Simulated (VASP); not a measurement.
TaTi3:

```
CELL_PARAMETERS angstrom
1.53214 -2.14667 0.00000
1.53214 2.14667 0.00000
0.00000 0.00000 8.64421
ATOMIC_POSITIONS crystal
Ti 0.50000 0.50000 0.75904
Ti 0.00000 0.00000 0.50000
Ti 0.50000 0.50000 0.24096
Ta 0.00000 0.00000 0.00000
```

The cell was built by a generator and needn't be a form met in nature.

- Program: VASP 6.6.1
- Task: relaxation of the atoms
- Functional: LDA
- Potentials or basis: VASP PAW LDA potentials, release 64 (Ti_sv, Ta_pv)
- Cutoff: 520 eV
- k mesh: 11 × 11 × 3
- Occupations: methfessel-paxton, width 0.2 eV
- Spin: no spin polarisation

At the start: pressure 26.1 GPa; volume 14.22 Å³/atom.

Task: Where does the relaxation end?

Result: Over 3 steps the energy falls by 37.9 meV/atom; space group Cmmm (No. 65, to 0.05 Å).

Step by step:
```csv
step,energy change (eV),largest force (eV/Å),pressure (GPa)
1,0.0000,1.1599,26.08
2,-0.1010,0.6529,24.87
3,-0.1515,0.0062,23.62
```

Final structure:
```
Ti Ta
1.0
     1.53214   -2.14667    0.00000
     1.53214    2.14667    0.00000
     0.00000    0.00000    8.64421
Ti Ta
3 1
Cartesian
  1.5321 0.0000 6.4249
  0.0000 0.0000 4.3221
  1.5321 0.0000 2.2193
  0.0000 0.0000 0.0000
```

Timing: the LDA relaxation behind this (4 atoms in its input) took 6.5 min on one MPI rank of AMD EPYC 9R45 (Zen 5). Launch command: `mpirun -np 1 vasp_std > vasp.out`. The host was shared with other jobs, which can slow a run.
